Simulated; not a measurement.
Theory: DFT PBE, scalar-relativistic, plane waves, PAW. Several structures of CaTi₂N₂ were relaxed, and the powder pattern of one of them was computed from 10° to 70° in 2θ (λ = 1.5406 Å; lines under 1 % are left out).

Cu Kα1 powder pattern (kinematic, no thermal factors).
| 2θ (°) | relative intensity |
| --- | --- |
| 12.27 | 45 |
| 24.67 | 2 |
| 30.18 | 3 |
| 35.03 | 100 |
| 37.39 | 39 |
| 42.24 | 67 |
| 43.32 | 2 |
| 44.15 | 5 |
| 49.53 | 1 |
| 50.60 | 3 |
| 53.80 | 8 |
| 57.66 | 37 |
| 61.27 | 19 |
| 62.75 | 2 |
| 64.57 | 2 |
| 65.92 | 8 |
| 67.97 | 5 |

Question: Which structure gives it?
A.

Space group P3m1 (No. 156). a = 3.112 Å, b = 3.112 Å, c = 7.959 Å, α = 90.00°, β = 90.00°, γ = 120.00°
| atom | site | symmetry | x | y | z |
| --- | --- | --- | --- | --- | --- |
| Ca | 1b | 3m. | 0.3333 | 0.6667 | 0.6353 |
| Ti | 1a | 3m. | 0.0000 | 0.0000 | 0.0180 |
| Ti | 1c | 3m. | 0.6667 | 0.3333 | 0.3053 |
| N | 1b | 3m. | 0.3333 | 0.6667 | 0.1500 |
| N | 1a | 3m. | 0.0000 | 0.0000 | 0.4514 |

B.

Space group I4/mmm (No. 139). a = 3.023 Å, b = 3.023 Å, c = 14.421 Å, α = 90.00°, β = 90.00°, γ = 90.00°
| atom | site | symmetry | x | y | z |
| --- | --- | --- | --- | --- | --- |
| Ca | 2a | 4/mmm | 0.0000 | 0.0000 | 0.0000 |
| Ti | 4e | 4mm | 0.0000 | 0.0000 | 0.3179 |
| N | 4e | 4mm | 0.5000 | 0.5000 | 0.3250 |

C.

Space group P-3m1 (No. 164). a = 3.420 Å, b = 3.420 Å, c = 6.591 Å, α = 90.00°, β = 90.00°, γ = 120.00°
```csv
atom,site,symmetry,x,y,z
Ca,1a,-3m.,0.0000,0.0000,0.0000
Ti,2d,3m.,0.3333,0.6667,0.6348
N,2d,3m.,0.6667,0.3333,0.7240
```

Answer: B. Its strongest line, at 2θ = 35.03°, has d = λ/(2 sin θ) = 2.559 Å and is the (1 0 3) reflection of the conventional I4/mmm cell with a = 3.023 Å, c = 14.421 Å. The others have their strongest lines at 40.4° (A); 33.1° (C).

The cells needn't be stable.
